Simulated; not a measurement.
## Relaxing copper (simple cubic)

The calculation used an electronic-structure code, DFT, BLYP, plane waves (420 eV) with PAW, scalar-relativistic. (PAW data from PBE, frozen cores regenerated.)

k-point mesh 13×13×13, Fermi-Dirac smearing 0.1 eV, no spin polarisation. Cell and atoms relax.

Starting structure:

```
CELL_PARAMETERS angstrom
2.33646 0.00000 0.00000
0.00000 2.33646 0.00000
0.00000 0.00000 2.33646
ATOMIC_POSITIONS crystal
Cu 0.00000 0.00000 0.00000
```

Task: What cell does the relaxation end in?

Result: Pm-3m with a = 2.456 Å; 14.81 Å³ per atom against 12.75 at the start (16.1 %).

Task: How much energy does the relaxation gain?

Result: 100.9 meV per atom.

Timing: the BLYP relaxation behind this took 6.3 s on 2 threads of Arm Neoverse N1. The host was shared with other jobs. The program was a development build.
